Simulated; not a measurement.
# Calculated with an electronic-structure code: CrO$_{2}$, settings compared

input.yaml:

```yaml
crystal:
  lattice:
    - [4.39429844, 0.0, 0.0]
    - [0.0, 4.39429844, 0.0]
    - [0.0, 0.0, 2.88859945]
  atoms:
    - { symbol: Cr, position: [0.0, 0.0, 0.0], spin: 1.8 }
    - { symbol: Cr, position: [0.5, 0.5, 0.5], spin: 1.8 }
    - { symbol: O, position: [0.304, 0.304, 0.0] }
    - { symbol: O, position: [0.696, 0.696, 0.0] }
    - { symbol: O, position: [0.804, 0.196, 0.5] }
    - { symbol: O, position: [0.196, 0.804, 0.5] }
kpoints:
  mp_grid: { grid: [4, 4, 6], shift: [0, 0, 0] }
magnetization:
  spin_polarized: true
scf:
  occupations: { method: gaussian, width: 0.0249 }
hamiltonian:
  pseudopotentials: { kind: paw }
  xc: r2scan
basis:
  ecutwfc: 500
output:
  forces: true
  stress: true
  eigenvalues: true
relax:
  max_steps: 40
  cell: {}
```

Run with:

```bash
dft run input.yaml --threads 1 --pin off --max-ram 2560MiB --backend cpu --events-out ev --progress --plain --runs-dir out
```

Origin of the cell: a known structure type with other elements, at an estimated volume, so it need not be a known compound.

Output of this run (shortened):

```
Pseudopotentials: kind: paw
Pseudopotential: Cr, paw, valence charge 14, recommended cutoff 500 eV (meta_gga), Cr.paw
Pseudopotential: O, paw, valence charge 6, recommended cutoff 500 eV (meta_gga), O.paw
Functional definition: r2SCAN
  exchange = r2scan_x(k0 = k0, k1 = k1, a1 = a1)
  correlation = r2scan_c
Crystal: 6 atoms, lattice volume = 55.778 Å³
Basis set: ecut = 500 eV, 1431 PW (Γ), exchange–correlation on 144×144×96 points (64 copies of the dense FFT grid, shifted against one another)
Bands: 34, of which v1, the nominal top of the filled ones, is band 26 counted from 1 (25 counted from 0)
Symmetry: 16 space group operations
Space group: P42/mnm (ITA 136), of the structure as read, at distance tolerance 3.8e-5 Å
[… 9 lines left out …]
Initial density: superposition of atomic densities (chi_scale 0.1, normalization cell, long waves kept (reshape's long-wave potential 0.00 eV rms))
Starting moments: Σ|m| = 3.6 μB on 2 of 6 sites
Functional: x = r2scan, c = r2scan; τ floored in thin density (d = 2e-4 eV/Å³)
SCF iter   1: F=—  HF=-9042.145401 eV  Δρ=7.30e-2  dr2=4.50e0  dr2_τ=1.89e-1  dr2_m=7.67e-1  M=4.000 μB ∫|m|=4.107 μB
SCF iter   2: F=—  HF=-9042.189447 eV  Δρ=2.91e-2  dr2=1.18e0  dr2_τ=1.65e-2  dr2_m=3.22e-2  M=4.000 μB ∫|m|=4.264 μB  defer=118  κ⁻¹=1.0e0(r=1)
SCF iter   3: F=—  HF=-9042.227568 eV  Δρ=1.57e-2  dr2=2.21e-1  dr2_τ=8.33e-3  dr2_m=4.87e-3  M=4.000 μB ∫|m|=4.460 μB  defer=119  κ⁻¹=6.2e-2(r=2)
SCF iter   4: F=—  HF=-9042.410787 eV  Δρ=1.16e-2  dr2=7.26e-2  dr2_τ=4.01e-3  dr2_m=1.58e-2  M=4.000 μB ∫|m|=4.797 μB  defer=121
SCF iter   5: F=—  HF=-9042.418713 eV  Δρ=7.37e-3  dr2=4.49e-2  dr2_τ=1.81e-3  dr2_m=1.73e-3  M=4.000 μB ∫|m|=4.882 μB  defer=121  κ⁻¹=1.0e0(r=1)
[… 7 lines left out …]
SCF iter  13: F=—  HF=-9042.450680 eV  Δρ=3.40e-5  dr2=1.48e-6  dr2_τ=2.27e-8  dr2_m=1.41e-7  M=4.000 μB ∫|m|=4.989 μB  defer=115  κ⁻¹=1.2e-5(r=7)
SCF iter  14: F=—  HF=-9042.450680 eV  Δρ=2.06e-5  dr2=2.03e-7  dr2_τ=1.23e-8  dr2_m=3.93e-8  M=4.000 μB ∫|m|=4.989 μB  defer=115  κ⁻¹=1.0e-5(r=8)
SCF iter  15: F=—  HF=-9042.450681 eV  Δρ=7.96e-6  dr2=5.72e-8  dr2_τ=1.33e-9  dr2_m=2.53e-9  M=4.000 μB ∫|m|=4.990 μB  defer=115  κ⁻¹=3.1e-6(r=8)
SCF iter  16: F=—  HF=-9042.450681 eV  Δρ=4.77e-6  dr2=2.37e-8  dr2_τ=5.78e-10  dr2_m=3.56e-10  M=4.000 μB ∫|m|=4.990 μB  defer=115  κ⁻¹=3.9e-7(r=8)
SCF iter  17: F=-9042.450681 eV  HF=-9042.450681 eV  Δρ=2.27e-6  dr2=1.80e-9  dr2_τ=1.13e-10  dr2_m=1.44e-9  M=4.000 μB ∫|m|=4.989 μB
relax step   1: F+E_penalty+E_count = -9042.450681 eV  Δ(F+E_penalty+E_count) = +0.000e0 eV  max|allowed force component| = 1.249e-1 eV/Å  Δτ_max = 0.0000 Å  P = +3.849 GPa  Ω = 55.778 Å³  (1 […]
relax step   2: F+E_penalty+E_count = -9042.459025 eV  Δ(F+E_penalty+E_count) = -8.345e-3 eV  max|allowed force component| = 8.144e-2 eV/Å  Δτ_max = 0.0014 Å  P = +1.600 GPa  Ω = 56.219 Å³  e […]
relax step   3: F+E_penalty+E_count = -9042.461549 eV  Δ(F+E_penalty+E_count) = -2.523e-3 eV  max|allowed force component| = 2.602e-2 eV/Å  Δτ_max = 0.0025 Å  P = -0.059 GPa  Ω = 56.535 Å³  e […]
relax step   4: F+E_penalty+E_count = -9042.461780 eV  Δ(F+E_penalty+E_count) = -2.314e-4 eV  max|allowed force component| = 2.480e-3 eV/Å  Δτ_max = 0.0018 Å  P = +0.001 GPa  Ω = 56.500 Å³  e […]
relax step   5: F+E_penalty+E_count = -9042.462509 eV  Δ(F+E_penalty+E_count) = -7.287e-4 eV  max|allowed force component| = 2.543e-3 eV/Å  Δτ_max = 0.0000 Å  P = -0.007 GPa  Ω = 56.500 Å³  stress off target by 2.95e-2 GPa […]
SCF 5 converged in 12 iterations: F = -9042.462509 eV  dr2 = 6.69e-12
basis re-selected at this cell: Δ(F+E_penalty+E_count) = -7.287e-4 eV, ΔP = -0.008 GPa vs the last step (what re-selecting the basis moved, of the pressure what is left beyond the Pulay corre […]
an SCF from antiferromagnetic starting moments (-2.18, 2.18, 0.00, 0.00, 0.00, 0.00 Bohr magnetons, atom by atom) was not made, so that it is not known whether that order lies lower: the deck […]
SCF converged after 12 iterations
Stability not checked: this state was not tested for a lower state beside it, because the mixer in use, unlike msr1, does not test its closes by its own steps (another_mixer; see scf.mixing.algorithm and scf.lower_state_search)
Magnetization: 4.0000 μB (28.0000 up, 24.0000 down)
Absolute magnetization: 5.0481 μB (∫|ρ↑−ρ↓|, with the PAW one-centre terms)
Spin contamination: 0.2043 ħ² per cell (⟨S²⟩ above its minimum at these occupations)
Per-site moments (μB) at R_I (Å): [(1.835619, 0.779059), (1.835619, 0.779059), (-0.112640, 0.779059), (-0.112640, 0.779059), (-0.112640, 0.779059), (-0.112640, 0.779059)]
Free energy (F): -9042.462509 eV
Harris-Foulkes:  -9042.462509 eV  (|F-HF|=1.82e-12)
Internal energy: -9042.461368 eV  (E = F + TS)
E sigma→0 (E₀):  -9042.461938 eV
Entropy (-TS):   -0.001141 eV (-0.190 meV/atom)
Fermi energy:    10.455905 eV
--- Per-component energies (eV) ---
  E_band       = -555.012101
  E_kinetic    = 1382.610551
  E_local      = -4393.183928  (includes V_loc(G=0)·N_el)
  E_nonlocal   = 343.774425
  E_hartree    = 1754.644950
  E_xc         = -566.886247
  E_vxc        = -819.106748  (∫ρ·V_xc dr)
  E_paw        = -3039.617589  (= ΣΔE_a)
  E_vpaw       = -629.962955  (= ΣTr[D̂ρ^β])
  E_aug_tail   = 0.004710  (compensation charges beyond the density's cutoff)
  E_vtau       = 51.561793  (kinetic-family band-sum trace: ∫τ·v_τ [+ j·A + Jᵃ·Aᵃ] dr)
  E_ewald      = -4523.135821
  E_core_change = -0.672418  (= ΣΔE_core)
  E_smearing   = -0.001141  (= −TS)
  Σ components = -9042.462509   (vs F -9042.462509, Δ=0.00e0)
--- Forces (eV/Å), atoms counted from 1 ---
  atom   1  Cr     0.000000     0.000000     0.000000
  atom   2  Cr     0.000000    -0.000000     0.000000
  atom   3  O      0.002543     0.002543     0.000000
  atom   4  O     -0.002543    -0.002543     0.000000
  atom   5  O      0.002543    -0.002543     0.000000
  atom   6  O     -0.002543     0.002543     0.000000
  max |Σ_I F_I| component: 4.34e-19 eV/Å
--- Stress (GPa, compression-positive) ---
       -0.024696       0.000000       0.000000
        0.000000      -0.024696       0.000000
        0.000000       0.000000       0.029467
  P = ⅓ Tr σ = -0.0066 GPa (-0.066 kbar)
--- Relaxed structure (4 steps of the walk, 4 accepted, 1 SCFs on fresh bases) ---
  F+E_penalty+E_count = -9042.462509 eV   max|allowed force component| = 2.543e-3 eV/Å   (the final SCF, on the basis selected at the relaxed cell)
  cell:  # Å, volume = 56.5001 Å³
    - [4.406440, 0.0, 0.0]
    - [0.0, 4.406440, 0.0]
    - [0.0, 0.0, 2.909868]
  atoms:
    - { symbol: Cr, position: [0.0, 0.0, 0.0] }
    - { symbol: Cr, position: [0.5, 0.5, 0.5] }
    - { symbol: O, position: [0.303070, 0.303070, 0.0] }
    - { symbol: O, position: [0.696930, 0.696930, 0.0] }
    - { symbol: O, position: [0.803070, 0.196930, 0.5] }
    - { symbol: O, position: [0.196930, 0.803070, 0.5] }
```

The same input was run again with these changes:

1. `relax.f_tol` default → 0.001; `relax.max_displacement` default → 0.05; `hamiltonian.xc` r2scan → pbe
2. `crystal.symmetry` default → { detect: false }; `hamiltonian.xc` r2scan → revpbe; `scf.mixing.algorithm` default → msr1; `scf.mixing.beta` default → 0.2; `scf.mixing.ndim` default → 2
3. `relax.f_tol` default → 0.05; `relax.max_displacement` default → 0.5
4. `basis.ecutwfc` 500 → "30 meV"; `scf.max_iter` default → 50

```json
{"run": "base", "end": "converged", "SCF iterations": "56", "volume (Å³/atom)": "9.42", "max force component (eV/Å)": "0.003", "moment (μB)": "4.00", "ΔE(σ→0) (meV/atom)": "0"}
{"run": "1", "end": "converged", "SCF iterations": "46", "volume (Å³/atom)": "9.62", "max force component (eV/Å)": "0.000", "moment (μB)": "4.00", "ΔE(σ→0) (meV/atom)": "–"}
{"run": "2", "end": "converged", "SCF iterations": "74", "volume (Å³/atom)": "9.80", "max force component (eV/Å)": "0.001", "moment (μB)": "4.00", "ΔE(σ→0) (meV/atom)": "–"}
{"run": "3", "end": "converged", "SCF iterations": "61", "volume (Å³/atom)": "9.42", "max force component (eV/Å)": "0.000", "moment (μB)": "4.00", "ΔE(σ→0) (meV/atom)": "0.00"}
{"run": "4", "end": "input refused", "SCF iterations": "0", "volume (Å³/atom)": "–", "max force component (eV/Å)": "–", "moment (μB)": "–", "ΔE(σ→0) (meV/atom)": "–"}
```

Energies are compared only where functional, datasets, charge and starting cell are the same.

Caveats of the base run: one start, so the magnetic state may not be the lowest; the k mesh is coarse if the cell is a metal; the relaxation held the start's symmetry, so the end may be a saddle point.

Run 2: forces of this functional can be a tenth off on datasets made under PBE; the displaced walk ended near the symmetry of the start; the program displaced the start to leave a saddle point.

The base run took 110 s on 1 thread of Arm Neoverse V1, on a shared host, peak memory 0.55 GiB, from the program's own first density.
